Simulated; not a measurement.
**Orderings of Na4ICl3 on the rock salt lattice**

Level of theory: DFT PBE, scalar-relativistic, plane waves, PAW. All cells share a 420 eV cutoff and Γ-centred k meshes spaced about 0.3 Å⁻¹ or finer (0.25 for metals, 2π included). No spin polarisation.

These are static total energies at zero pressure. Each row is a relaxed arrangement of I and Cl on shared sites of the rock salt type. The column n gives the unlike atoms among the 12 nearest shared sites, averaged over those sites; energies count from the lowest row.

| row | space group | source | atoms | n (of 12) | V (Å³/atom) | gap on mesh (eV) | ΔE (meV/atom) |
| --- | --- | --- | --- | --- | --- | --- | --- |
| 1 | P4/mmm (No. 123) | invented | 8 | 4.00 | 26.54 | 3.97 | 7.4 |
| 2 | Pmmm (No. 47) | invented | 8 | 5.00 | 26.25 | 3.64 | ? |
| 3 | Cmmm (No. 65) | invented | 8 | 5.00 | 26.09 | 3.50 | 0.0 |
| 4 | I4/mmm (No. 139) | invented | 8 | 6.00 | 26.38 | 4.36 | 6.6 |

The cell of row 2:

```xyz
8
Lattice="4.1722 0.0000 0.0000 0.0000 5.9828 0.0000 0.0000 0.0000 8.4135" Properties=species:S:1:pos:R:3 pbc="T T T"
Na    0.0000    2.9914    4.2068
Na    0.0000    2.9914    0.0000
Na    2.0861    0.0000    6.5491
Na    2.0861    0.0000    1.8645
I     0.0000    0.0000    4.2068
Cl    0.0000    0.0000    0.0000
Cl    2.0861    2.9914    6.4081
Cl    2.0861    2.9914    2.0055
```

Q: Take rows 1 and 4 to fix a model with nearest pairs alone, and estimate the missing value.

A: The slope is (6.6 − 7.4)/(6.00 − 4.00) = -0.4 meV/atom for each unlike neighbour. At n = 5.00 that gives 7.4 + (-0.4) × (5.00 − 4.00) = 7.0 meV/atom. The computed value is 0.3 meV/atom, so the model is off by +6.7. Nearest pairs aren't enough here: farther pairs and the strain of relaxing around atoms of unlike size count too.

These runs have no spin–orbit coupling, which can matter for I. Kohn–Sham gaps at this level usually fall short of measured ones. The missing spin–orbit coupling can work the other way here. The best arrangement computed on the zinc blende type lies 37 meV/atom higher than the lowest row. Only small cells were tried; in real samples the shared sites are often disordered. Some types were kept out of the candidates beforehand, so the set may lack a known form.

Wall-clock times, where recorded: PBE cell relaxation (12 runs, 8 atoms), 33 s to 7 min each on one thread; PBE phonon run, 26 min on 3 threads. They ran on AMD EPYC (Zen 3). Launch command of the longest: `dft run input.yaml --threads 3 --pin off --max-ram 7680MiB --backend cpu --events-out ev --progress --plain --runs-dir out`. The times give a sense of scale, and aren't a controlled comparison. The hosts were shared with other jobs. The program was a development build.
